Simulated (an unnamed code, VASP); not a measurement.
## Al26N27 (V_Al): VASP beside the unnamed code

Wanted: the spread between two codes on one cell, functional and k mesh. Of the first pair: The structure shown is the start of the unnamed-code relaxation below; VASP solves that cell, so the two are compared at the walk's first step.

Calculated with the unnamed code; plane waves, with VASP 6.6.1 beside it; r2SCAN.

**1. Starting point**

The cell holds 53 atoms: 26 Al and 27 N. Its edges and angles: a = 9.547 Å, b = 9.547 Å, c = 9.547 Å, α = 60.0°, β = 60.0°, γ = 60.0°. It derives from AlN (AlN (F-43m)). Nearest the centre at fractional (0.333, 0.667, 0.667): N44 at 1.90 Å, N41 at 1.90 Å, N35 at 1.96 Å, N43 at 1.99 Å, Al26 at 3.13 Å, Al13 at 3.16 Å, Al15 at 3.16 Å, Al12 at 3.17 Å.

Structure file:

```xyz
53
Lattice="0.0000 6.7508 6.7508 6.7508 0.0000 6.7508 6.7508 6.7508 0.0000" Properties=species:S:1:pos:R:3 pbc="T T T"
Al    6.7291    6.7246    0.0366
Al    2.2899    9.0099    6.7216
Al   11.2580   11.2601   13.4528
Al    8.9618   13.4771    8.9822
Al    4.4565    2.2697    2.2368
Al    6.7339    4.5451    2.2353
Al    4.5055    6.7709   11.2059
Al    6.7488    8.9590   11.2783
Al    8.9836   11.2147   11.2222
Al    6.7187    2.2635    8.9651
Al    8.9552    4.5116    9.0177
Al   11.2347    6.7979    9.0035
Al    2.2922    2.2456    4.5274
Al    4.4817    4.4749    4.4620
Al    6.7974    6.7444    4.4837
Al    4.4821    2.2627    6.7060
Al    6.7694    4.4763    6.7112
Al    0.0454    4.5210    4.4959
Al    9.0336    6.7867   11.2390
Al    4.5424    9.0127    4.5253
Al    9.0299   11.2414    6.7905
Al    4.4974    6.7402    6.7996
Al    6.7469    9.0069    6.8003
Al    4.5269    4.5151    8.9612
Al    6.7516    6.7305    9.0468
Al    9.0003    8.9714    8.9609
N     1.1018    1.0845    1.1426
N     3.3779    3.3294    1.1058
N     5.5842    5.6232    1.0973
N     3.3541    1.1279    3.4205
N     5.5817    3.3949    3.3620
N     7.9050    5.6641    3.3621
N     5.6067    1.1265    5.6719
N     7.8910    3.4036    5.5872
N    10.1010    5.6200    5.5829
N     1.0850    3.3948    3.3527
N     3.3347    5.6039    3.3562
N     5.6224    7.8908    3.4231
N     3.3997    3.3463    5.5931
N     5.6663    5.5967    5.6226
N     7.8920    7.8539    5.6676
N     5.5831    3.3701    7.8503
N     7.8318    5.6024    7.8780
N    10.1003    7.8368    7.8588
N     1.1271    5.6129    5.6740
N     3.4167    7.8487    5.6187
N     5.6723   10.1299    5.6080
N     3.3975    5.6643    7.8532
N     5.6300    7.9067    7.8368
N     7.8917   10.0969    7.8386
N     5.5827    5.6420   10.1065
N     7.8795    7.8362   10.1564
N    10.1726   10.1440   10.1207
```

**2. The unnamed code: relaxation, r2SCAN**

The unnamed code runs on its PAW soft_1 files.

The two programs are compared at the cell with which this relaxation starts, whose forces are those of its first step.

Contents of input.yaml:

```yaml
crystal:
  lattice:
    - [0.0, 2.25027185, 2.25027185]
    - [2.25027185, 0.0, 2.25027185]
    - [2.25027185, 2.25027185, 0.0]
  atoms:
    - { symbol: Al, position: [0.0, 0.0, 0.0] }
    - { symbol: "N", position: [0.25, 0.25, 0.25] }
  supercell: [3, 3, 3]
  defects: [{ vacancy: 34 }]
basis:
  ecutwfc: 500
  xc_grid: 2
hamiltonian:
  xc: r2scan
  pseudopotentials: { kind: paw, paw: { folder: soft_1 } }
kpoints:
  mp_grid: { grid: [1, 1, 1], shift: [0.25, 0.25, 0.25] }
magnetization:
  spin_polarized: true
  initial_magnetization: 1
  spin_locking: { lock_magnetization: hard }
scf:
  occupations: { method: fixed }
  max_iter: 100
output:
  forces: true
  charged_corrections: { epsilon: 4.64, static_epsilon: 8.51 }
relax:
  f_tol: 0.02
  max_steps: 80
  random_displacement: { amplitude: 0.05, seed: 2824 }
checkpoint:
  write: "../q0_M1.relax.run"
  compress: false
  write_wavefunctions: true
  write_every: 100000
```

Started as:

```sh
dft run input.yaml --threads 8 --pin off --max-ram 15073MiB --backend cpu --events-out ev --progress --plain --runs-dir out
```

Numbers of over 12 decimals in the logs are rounded to 6 here.

Output:

```text
Warning: This run holds its total moment fixed (magnetization.spin_locking.lock_magnetization: hard) and mixes its density by anderson or broyden (scf.mixing.algorithm, typed or taken by auto). Slabs with a fixed moment have converged under broyden above another state at the same moment, at the default mixing steps and at smaller ones, and under scf.lower_state_search: standard, light or off a state that such a mixer [...]
Engine: dft, x86_64-unknown-linux-gnu
Pseudopotentials: kind: paw
Pseudopotential: Al, paw, valence charge 3, recommended cutoff 500 eV (meta_gga), soft_1/Al.paw
Pseudopotential: N, paw, valence charge 5, recommended cutoff 500 eV (meta_gga), soft_1/N.paw
Functional definition: r2SCAN
  parameter k0 = 0.174
  parameter k1 = 0.065
  parameter a1 = 4.9479
  exchange = r2scan_x(k0 = k0, k1 = k1, a1 = a1)
  correlation = r2scan_c
Crystal: 53 atoms, lattice volume = 615.317 Å³
Basis set: ecut = 500 eV, 15593 PW (Γ), exchange–correlation on 144×144×144 points (8 copies of the dense FFT grid, shifted against one another)
Bands: 160, of which v1, the nominal top of the filled ones, is band 107 counted from 1 (106 counted from 0)
Symmetry: 1 space group operations
k-points: 1
Non-local potential: Al, projectors of the file, l = 0: 2, l = 1: 2, l = 2: 1
Non-local potential: N, projectors of the file, l = 0: 2, l = 1: 2, l = 2: 1
PAW form: soft (Blöchl's): semilocal exchange-correlation on the pseudo side does not see the compensation charge
PAW frozen core: Al, regenerated for the run's functional (the file was generated under x = pbe(κ = 0.804, μ = 0.219515), c = pbe(β = 0.066725))
PAW frozen core: N, regenerated for the run's functional (the file was generated under x = pbe(κ = 0.804, μ = 0.219515), c = pbe(β = 0.066725))
PAW one-centre angular grid: Al, 302 points (default); XC on 160 Gauss nodes
PAW one-centre angular grid: N, 302 points (default); XC on 160 Gauss nodes
Initial density: superposition of atomic densities (chi_scale 0.1, normalization cell, long waves kept (reshape's long-wave potential 0.15 eV rms))
Starting moments: Σ|m| = 1 μB on 53 of 53 sites
Initial wavefunctions: pseudopotential atomic-orbital guess
Functional: x = r2scan, c = r2scan; τ floored in thin density (d = 2e-4 eV/Å³)
SCF iter   1: F=—  HF=-24534.137698 eV  |F-HF|=—  |Δ(HF+E_count)|=         —  Δρ=6.17e-2 (↑6.06e-2 ↓6.17e-2)  dr2=1.18e2  dr2_τ=3.04e0  dr2_m=2.73e-1  M=1.000 μB ∫|m|=1.020 μB  β_m=1.20  ethr=3.10e-3  ⟨swp⟩=5.0  Hψ=1048  notcnv=0  defer=102
preconditioner: auto → Resta (q_TF=auto, 2.286 Å⁻¹)  ε∞=3.4  [insulator: Δε(μ)=0.174 eV  Ē_g=14.217 eV  n_scr=136 (ndim 8)  ℏωp=21.8 eV  f_vac=0.000  ε∞_Penn≈3.4]
spin=Collinear: Resta preconditioning applied to the charge; magnetization (m = ρ↑ − ρ↓) channel mixes plain (no charge-response kernel on spin).
SCF iter   2: F=—  HF=-24513.527289 eV  |F-HF|=—  |Δ(HF+E_count)|=    2.06e1  Δρ=3.66e-2 (↑3.66e-2 ↓3.59e-2)  dr2=4.31e1  dr2_τ=5.20e-1  dr2_m=7.70e-2  M=1.000 μB ∫|m|=1.492 μB  β_m=1.20  ethr=3.10e-3  ⟨swp⟩=3.0  Hψ=560  notcnv=0  defer=103  κ⁻¹=1.0e0(r=1)
SCF iter   3: F=—  HF=-24511.251609 eV  |F-HF|=—  |Δ(HF+E_count)|=    2.28e0  Δρ=2.68e-2 (↑2.68e-2 ↓2.35e-2)  dr2=1.81e1  dr2_τ=4.16e-1  dr2_m=8.76e-2  M=1.000 μB ∫|m|=1.880 μB  β_m=1.20  ethr=3.10e-3  ⟨swp⟩=3.0  Hψ=475  notcnv=0  defer=103  κ⁻¹=3.9e-1(r=2)
SCF iter   4: F=—  HF=-24510.936823 eV  |F-HF|=—  |Δ(HF+E_count)|=   3.15e-1  Δρ=1.77e-2 (↑1.77e-2 ↓1.62e-2)  dr2=5.86e0  dr2_τ=6.24e-2  dr2_m=9.07e-2  M=1.000 μB ∫|m|=2.568 μB  β_m=1.20  ethr=3.10e-3  ⟨swp⟩=2.0  Hψ=452  notcnv=0  defer=103  κ⁻¹=2.0e-2(r=3)
SCF iter   5: F=—  HF=-24511.001419 eV  |F-HF|=—  |Δ(HF+E_count)|=   6.46e-2  Δρ=1.08e-2 (↑1.08e-2 ↓9.88e-3)  dr2=1.75e0  dr2_τ=2.42e-2  dr2_m=1.85e-2  M=1.000 μB ∫|m|=2.922 μB  β_m=1.20  ethr=2.75e-3  ⟨swp⟩=2.5  Hψ=447  notcnv=0  defer=103  κ⁻¹=8.5e-3(r=4)
SCF iter   6: F=—  HF=-24511.212654 eV  |F-HF|=—  |Δ(HF+E_count)|=   2.11e-1  Δρ=9.18e-3 (↑4.22e-3 ↓9.18e-3)  dr2=1.06e0  dr2_τ=1.37e-2  dr2_m=8.67e-2  M=1.000 μB ∫|m|=3.145 μB  β_m=1.20  ethr=8.23e-4  ⟨swp⟩=3.0  Hψ=448  notcnv=0  defer=103  κ⁻¹=1.2e-3(r=5)
SCF iter   7: F=—  HF=-24511.262208 eV  |F-HF|=—  |Δ(HF+E_count)|=   4.96e-2  Δρ=6.94e-3 (↑3.55e-3 ↓6.94e-3)  dr2=7.08e-1  dr2_τ=7.41e-3  dr2_m=3.55e-2  M=1.000 μB ∫|m|=3.136 μB  β_m=1.20  ethr=5.00e-4  ⟨swp⟩=2.0  Hψ=448  notcnv=0  defer=103  κ⁻¹=3.6e-4(r=6)
[...]
atom  33  Al    -0.00166936     0.00064765    -0.00165904
  atom  34  N     -0.00205137    -0.00113757     0.00100879
  atom  35  N      0.00070296     0.00137583     0.00094989
  atom  36  Al     0.00201407    -0.00034800     0.00276650
  atom  37  N     -0.00138634    -0.00133495    -0.00054312
  atom  38  Al     0.00001385     0.00012366     0.00180569
  atom  39  N     -0.00119660     0.00015267    -0.00024110
  atom  40  Al     0.00003346    -0.00048420     0.00043079
  atom  41  N     -0.00204811     0.00229418     0.00082697
  atom  42  Al    -0.00067760     0.00140579    -0.00010809
  atom  43  N      0.00081329     0.00035180    -0.00041468
  atom  44  Al    -0.00133665    -0.00001949     0.00081642
  atom  45  N     -0.00012490    -0.00015708     0.00014249
  atom  46  Al     0.00031410     0.00000945     0.00043091
  atom  47  N      0.00081032     0.00005819     0.00124214
  atom  48  Al    -0.00050317     0.00030094    -0.00040269
  atom  49  N      0.00057190     0.00215721    -0.00112302
  atom  50  Al    -0.00116926     0.00129542     0.00196695
  atom  51  N     -0.00075150    -0.00005164     0.00006155
  atom  52  Al     0.00067197     0.00198245     0.00074781
  atom  53  N     -0.00233151     0.00010813    -0.00070242
  max |Σ_I F_I| component: 1.54e-2 eV/Å
--- Band table (eV) ---
  k-point 0 ↑: bands = [... 103 lower, 5.3204, 5.3318, 5.3924, 5.7159, 7.4140, 10.1318, 10.4983, 10.5949, ... 49 higher]
  k-point 0 ↓: bands = [... 103 lower, 5.3878, 5.3907, 6.3169, 7.2617, 7.3157, 10.1558, 10.5357, 10.5993, ... 49 higher]
--- Relaxed structure (7 steps of the walk, 7 accepted, 0 SCFs on fresh bases) ---
  F+E_penalty+E_count = -24513.92599587 eV   max|allowed force component| = 2.820e-3 eV/Å
  atoms:
    - { symbol: Al, position: [-0.000701944, -0.000400065, -0.000206131] }
    - { symbol: N, position: [0.082715, 0.083457, 0.083404] }
    - { symbol: Al, position: [-0.000523018, -0.000459163, 0.333506] }
    - { symbol: N, position: [0.082775, 0.083796, 0.416816] }
    - { symbol: Al, position: [-0.00103548, 0.00103031, 0.665957] }
    - { symbol: N, position: [0.082640, 0.083876, 0.749732] }
    - { symbol: Al, position: [-0.000645322, 0.333274, -0.000179956] }
    - { symbol: N, position: [0.082787, 0.416624, 0.084212] }
    - { symbol: Al, position: [-0.000486213, 0.332855, 0.333557] }
    - { symbol: N, position: [0.082884, 0.416611, 0.416919] }
    - { symbol: Al, position: [-0.00044734, 0.333010, 0.666389] }
    - { symbol: N, position: [0.082743, 0.416633, 0.749628] }
    - { symbol: Al, position: [-0.000934356, 0.665739, 0.00201488] }
    - { symbol: N, position: [0.082609, 0.749567, 0.084365] }
    - { symbol: Al, position: [-0.000586208, 0.666461, 0.333467] }
    - { symbol: N, position: [0.082667, 0.749703, 0.416688] }
    - { symbol: Al, position: [-0.00136219, 0.666311, 0.665811] }
    - { symbol: N, position: [0.046127, 0.761728, 0.762792] }
    - { symbol: Al, position: [0.332606, -0.000403599, -0.000118697] }
    - { symbol: N, position: [0.416020, 0.083806, 0.082927] }
    - { symbol: Al, position: [0.331951, 0.000960504, 0.333022] }
    - { symbol: N, position: [0.415696, 0.083890, 0.416674] }
    - { symbol: Al, position: [0.331344, 0.0034422, 0.665360] }
    - { symbol: N, position: [0.415974, 0.083421, 0.749995] }
    - { symbol: Al, position: [0.330237, 0.330702, 0.00672105] }
    - { symbol: N, position: [0.415471, 0.416627, 0.084161] }
    - { symbol: Al, position: [0.332356, 0.333007, 0.333596] }
    - { symbol: N, position: [0.415624, 0.416633, 0.416747] }
    - { symbol: Al, position: [0.330578, 0.330539, 0.664579] }
    - { symbol: N, position: [0.430770, 0.372465, 0.764802] }
    - { symbol: Al, position: [0.330883, 0.665451, 0.00442056] }
    - { symbol: N, position: [0.416098, 0.750132, 0.082971] }
    - { symbol: Al, position: [0.331830, 0.666356, 0.332660] }
    - { symbol: N, position: [0.428720, 0.761708, 0.380267] }
    - { symbol: N, position: [0.429935, 0.763183, 0.763979] }
    - { symbol: Al, position: [0.665773, -0.000306071, -0.00019367] }
    - { symbol: N, position: [0.749320, 0.083428, 0.083352] }
    - { symbol: Al, position: [0.665765, -0.000400216, 0.333326] }
    - { symbol: N, position: [0.749377, 0.083464, 0.416743] }
    - { symbol: Al, position: [0.665864, -0.000400851, 0.666615] }
    - { symbol: N, position: [0.748893, 0.083804, 0.750049] }
    - { symbol: Al, position: [0.665836, 0.333129, -0.000136138] }
    - { symbol: N, position: [0.749387, 0.416826, 0.083384] }
    - { symbol: Al, position: [0.665797, 0.333275, 0.333374] }
    - { symbol: N, position: [0.750186, 0.416632, 0.416802] }
    - { symbol: Al, position: [0.672684, 0.330717, 0.664245] }
    - { symbol: N, position: [0.750124, 0.416616, 0.749500] }
    - { symbol: Al, position: [0.665630, 0.666957, -0.000365647] }
    - { symbol: N, position: [0.749176, 0.750283, 0.083169] }
    - { symbol: Al, position: [0.667889, 0.665772, 0.333114] }
    - { symbol: N, position: [0.750335, 0.749572, 0.416629] }
    - { symbol: Al, position: [0.670363, 0.665466, 0.664897] }
    - { symbol: N, position: [0.748961, 0.750143, 0.750109] }
```

Wall time 43 s (8 threads of Intel Xeon 6975P-C (Granite Rapids), shared host); peak memory 2 GiB.

In the SCF lines HF is the Harris–Foulkes energy and dr2 the Hartree energy of the density residual, in eV; the loop may stop once dr2 is under the threshold and the program's other checks hold. Hψ counts applications of the Hamiltonian.

**3. VASP: single point, r2SCAN, start cell, pair 1**

The same cell, functional and mesh now go to VASP, with its own data sets.

Lines of VASP's logs that name or quote its potential files are left out.

Contents of INCAR:

```
SYSTEM = Al26N27
PREC = Accurate
ENCUT = 580
EDIFF = 1E-06
NELM = 200
ISMEAR = 0
SIGMA = 0.01
LREAL = Auto
ALGO = Normal
METAGGA = R2SCAN
LASPH = .TRUE.
NBANDS = 144
ISPIN = 2
MAGMOM = 0 0 -0 -0 -0 -0 -0 -0 -0 -0 -0 -0 0 -0 0 -0 -0 -0 0 -0 -0 -0 0 -0 -0 -0 0 -0 -0 0 0 -0 -0 -0 0.38 -0.03 -0 -0.01 -0 -0 -0.59 0.06 0.38 0.49 -0 0 -0.03 -0 0 -0 0.08 -0 0.06
LORBIT = 11
LWAVE = .FALSE.
LCHARG = .FALSE.
ISIF = 2
ISYM = 0
NUPDOWN = 1
GGA_COMPAT = .FALSE.
LMIXTAU = .TRUE.
NCORE = 2
```

Contents of POSCAR:

```
Al26N27
1.0
    0.0000000000      6.7508155590      6.7508155590
    6.7508155590      0.0000000000      6.7508155590
    6.7508155590      6.7508155590      0.0000000000
Al N
26 27
Direct
    0.0023823788      0.0030409659      0.9937367567
    0.9955588329      0.0001114680      0.3390860675
    0.9965373073      0.9962366029      0.6714188768
    0.9996971477      0.3308383232      0.9966752906
    0.0037034785      0.3276347103      0.3325038998
    0.0034448430      0.3276643364      0.6698255137
    0.9977519013      0.6621750307      0.0052293682
    0.9990360424      0.6716260369      0.3280682876
    0.9964253208      0.6659293178      0.6648078237
    0.3340228274      0.9939775425      0.0012716241
    0.3387779565      0.9970201378      0.3295227785
    0.3382300968      0.9954569933      0.6687455702
    0.3318741981      0.3387706982      0.0007722771
    0.3299761311      0.3309774916      0.3328947414
    0.3281541290      0.3360124388      0.6708940513
    0.3323022945      0.6610643501      0.0028655056
    0.3272298703      0.6669060146      0.3358449776
    0.6644772711      0.0015059662      0.0052182584
    0.6660019757      0.9988299932      0.3393183357
    0.6662559450      0.0040729894      0.6687974157
    0.6667349242      0.3391385056      0.9984604082
    0.6697286366      0.3374944079      0.3287022850
    0.6710591425      0.3362732221      0.6631395068
    0.6628396171      0.6645845914      0.0059890542
    0.6684887864      0.6716101870      0.3284994947
    0.6615483657      0.6658265154      0.6673873639
    0.0833526698      0.0859065834      0.0773002159
    0.0783056499      0.0854936704      0.4148753548
    0.0841596834      0.0783826036      0.7488096002
    0.0884652372      0.4182188767      0.0786181307
    0.0870458532      0.4109647902      0.4158470151
    0.0830393743      0.4149877116      0.7559866590
    0.0882697794      0.7519095961      0.0786048731
    0.0814570470      0.7461782145      0.4227169999
    0.0816106580      0.7453802368      0.7508872751
    0.4193902907      0.0772460002      0.0834781361
    0.4166391417      0.0805081986      0.4134666361
    0.4215324764      0.0855253702      0.7473283718
    0.4102973153      0.4182028787      0.0853965710
    0.4112820852      0.4215935801      0.4177568585
    0.4169527334      0.4225911633      0.7464533664
    0.4175317746      0.7453420933      0.0816787239
    0.4183653035      0.7486005144      0.4115187233
    0.4144194099      0.7497014184      0.7464523295
    0.7524831564      0.0880041818      0.0789553492
    0.7444050954      0.0878993797      0.4182240613
    0.7455097026      0.0852048904      0.7550350703
    0.7495372160      0.4137604524      0.0895190358
    0.7490577184      0.4118033556      0.4221641778
    0.7438997490      0.4172371435      0.7517577626
    0.7529304357      0.7441495707      0.0828213266
    0.7490273517      0.7554370958      0.4117528432
    0.7474718359      0.7517030284      0.7551677950
```

Contents of KPOINTS:

```
Points of the shifted mesh
1
Reciprocal
 0.2500000000  0.2500000000  0.2500000000 1
```

PAW data sets: Al and N (PBE family, release 64).

Started as:

```sh
mpirun -np 8 vasp_std
```

Output:

```text
[banner, memory and clock lines left out]
running    8 mpi-ranks, on    1 nodes
[...]
|                                                                             |
|               ----> ADVICE to this user running VASP <----                  |
|                                                                             |
|     You enforced a specific xc type in the INCAR file but a different       |
|     [... a line on the potential file left out ...]
|     I HOPE YOU KNOW WHAT YOU ARE DOING!                                     |
|                                                                             |

 LDA part: xc-table for (None), standard interpolation
 POSCAR, INCAR and KPOINTS ok, starting setup
[...]
entering main loop
       N       E                     dE             d eps       ncg     rms          rms(c)
DAV:   1     0.839178139575E+03    0.83918E+03   -0.10672E+05   576   0.149E+03
DAV:   2    -0.490095367527E+03   -0.13293E+04   -0.12726E+04   720   0.287E+02
DAV:   3    -0.604236380970E+03   -0.11414E+03   -0.11282E+03   680   0.907E+01
DAV:   4    -0.606327961905E+03   -0.20916E+01   -0.20848E+01   672   0.131E+01
[...]
DAV:  21    -0.494964304952E+03   -0.45472E-05   -0.14211E-06   424   0.439E-03    0.218E-03
DAV:  22    -0.494964307380E+03   -0.24283E-05   -0.13349E-06   400   0.437E-03    0.176E-03
DAV:  23    -0.494964308016E+03   -0.63586E-06   -0.19138E-07   336   0.147E-03
   1 F= -.49496431E+03 E0= -.49496431E+03  d E =-.692355E-17  mag=     1.0000
```

Hardware: 8 MPI ranks of Intel Xeon 6975P-C (Granite Rapids), shared host.

From OUTCAR (step 3):

```text
  FREE ENERGIE OF THE ION-ELECTRON SYSTEM (eV)
  ---------------------------------------------------
  free  energy   TOTEN  =      -494.9643080158 eV

  energy  without entropy=     -494.9643080158  energy(sigma->0) =     -494.96430802

 magnetization (x)
# of ion       s       p       d       tot
------------------------------------------
    1        0.000   0.000   0.000   0.000
    2        0.000   0.000   0.000   0.000
    3       -0.002  -0.004   0.000  -0.006
    4       -0.000  -0.000   0.000  -0.000
    5       -0.000  -0.000   0.000  -0.000
    6       -0.000  -0.000   0.000  -0.000
    7       -0.003  -0.001   0.000  -0.004
    8       -0.000  -0.000   0.000  -0.001
    9       -0.002  -0.001   0.000  -0.003
   10       -0.000  -0.000   0.000  -0.000
   11       -0.002  -0.004   0.000  -0.006
   12       -0.002  -0.003   0.000  -0.006
   13        0.002   0.003   0.000   0.006
[...]
--------------------------------------------------
tot          0.032   0.689   0.000   0.721
```

The run ends at a pressure of -15.06 GPa, with forces up to 3.0 eV/Å.

**4. Differences**

Known differences besides the potentials themselves: VASP starts from the moments at which the unnamed code ended; VASP keeps PBE cores, the unnamed code makes them for the functional; fixed occupations in the unnamed code, narrow Gaussian smearing in VASP; the cutoff is 500 eV in the unnamed code and 580 eV in VASP (PREC = Accurate, projectors in real space). Total energies have different zeros and are not compared.

Forces on 7 of the 53 atoms, those with the largest forces and the largest differences (eV/Å; atoms numbered as in POSCAR):

```
atom        unnamed x, y, z           VASP x, y, z
 Al7   -0.798, 0.276, 1.194   -0.798, 0.278, 1.197
Al22   0.932, 0.245, -1.300   0.927, 0.248, -1.304
Al25   0.225, 0.774, -1.358   0.225, 0.783, -1.360
 N35  1.732, -1.444, -1.266  1.746, -1.455, -1.278
 N41  -1.473, 1.887, -1.839  -1.488, 1.907, -1.857
 N43  -1.092, -1.286, 1.562  -1.098, -1.297, 1.572
 N44    1.480, 1.867, 1.251    1.495, 1.878, 1.254
```

The forces differ by 5.6 meV/Å r.m.s., which is 0.8 % of the r.m.s. force of 0.673 eV/Å (both taken over all components). Moments aren't recorded for both runs of this pair, so they may hold unlike magnetic states.

**5. The unnamed code: relaxation, r2SCAN**

This run makes the geometry at which the two programs are then compared.

The structure compared here is the end of the unnamed-code relaxation.

This is the run of step 2 again, met here at its other cell.

(Continued in part 2 of 2.)

[Lines on the potential files, build, host, timing and source positions are cut from VASP's logs without a mark.]

[Logs are printed without paths, hosts, clocks, repeated set-up lines and the standing remarks that a program may print on its own settings, such as how far it seeks lower states.]

[Hosts, paths, dates, database ids (printed as entryN), source tags and the programs' standing remarks are cut or masked in the printed files.]

[VASP runs that did not converge can be left out without a line of their own.]
